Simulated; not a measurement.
## Computed Hubbard U of GdGa2 under several protocols (linear response)

```cif
data_structure
_symmetry_space_group_name_H-M 'P6/mmm'
_symmetry_Int_Tables_number 191
_cell_length_a 4.2184
_cell_length_b 4.2184
_cell_length_c 4.1460
_cell_angle_alpha 90.000
_cell_angle_beta 90.000
_cell_angle_gamma 120.000
_cell_volume 63.89
loop_
_atom_site_label
_atom_site_type_symbol
_atom_site_symmetry_multiplicity
_atom_site_Wyckoff_symbol
_atom_site_fract_x
_atom_site_fract_y
_atom_site_fract_z
_atom_site_occupancy
Gd1 Gd 1 a 0.00000 0.00000 0.00000 1
Ga1 Ga 2 d 0.33333 0.66667 0.50000 1
```

Plane waves and PAW, scalar-relativistic (no spin–orbit coupling), 8×8×6 k-mesh, space group P6/mmm; spin: collinear, parallel start. U acts on the Gd 4f shell and is computed by perturbation theory on the q mesh given, once.

(1) What U results, and how much does the protocol matter?

Results:

(1) 
```
functional      mode  start  q mesh                          projectors  cutoff (eV)       U (eV)  occupation in the last response cycle                    gap with U  largest moment with U (μB)
       PBE  one shot  U = 0   2×2×2  all electron orthogonalised atomic          420  Gd 4f: 5.17                                   7.10  zero (metallic on this mesh)                        7.15
       PBE  one shot  U = 0   1×1×1  all electron orthogonalised atomic          420  Gd 4f: 4.75                                   7.10  zero (metallic on this mesh)                        7.14
       PBE  one shot  U = 0   2×2×2               orthogonalised atomic          420  Gd 4f: 4.32                                   7.11  zero (metallic on this mesh)                        7.14
```

U is the difference of the inverse responses of the shell's occupation to a shift of its level, χ0⁻¹ − χ⁻¹. For the run that gives 4.32 eV: 1/(-0.1891) − 1/(-0.104) = -5.29 + 9.62 = 4.33 eV (rounding, and the run's inverting the responses of all sites together, shift the last digit). χ0 is the response at fixed potentials; the self-consistent χ is smaller in size, because the electrons' repulsion opposes the change. With all else alike, changing the q mesh from 2×2×2 to 1×1×1 moves U by -0.42 eV; changing the projectors from all electron orthogonalised atomic to orthogonalised atomic moves U by -0.85 eV. The values for Gd 4f spread over 0.8 eV, so a U holds for its own projectors and protocol alone. Of 5 runs of this kind 2 are left out: 2 are in doubt (a U out of range, a response too weak to invert, a state that may not be the lowest or a known fault).

Caveats: U still moves with the q mesh, and no finer one shows it settled; filled bands differ between k-points; near a full or half-full shell U depends strongly on the state from which it is measured; only parallel moments were run, and the real order may differ; the cell was built on a prototype listed for this compound, which may not be its ambient form.

Run times: 3 timed runs behind this (inputs of 3 atoms) took 8 to 20 s of wall time each, on 4 threads of AMD EPYC 9R45 (Zen 5). Launch command: `dft run input.yaml --threads 4 --pin off --max-ram 6144MiB --backend cpu --events-out ev --progress --plain --runs-dir out`. The hosts were shared, so the times are rough. The program was a development build.
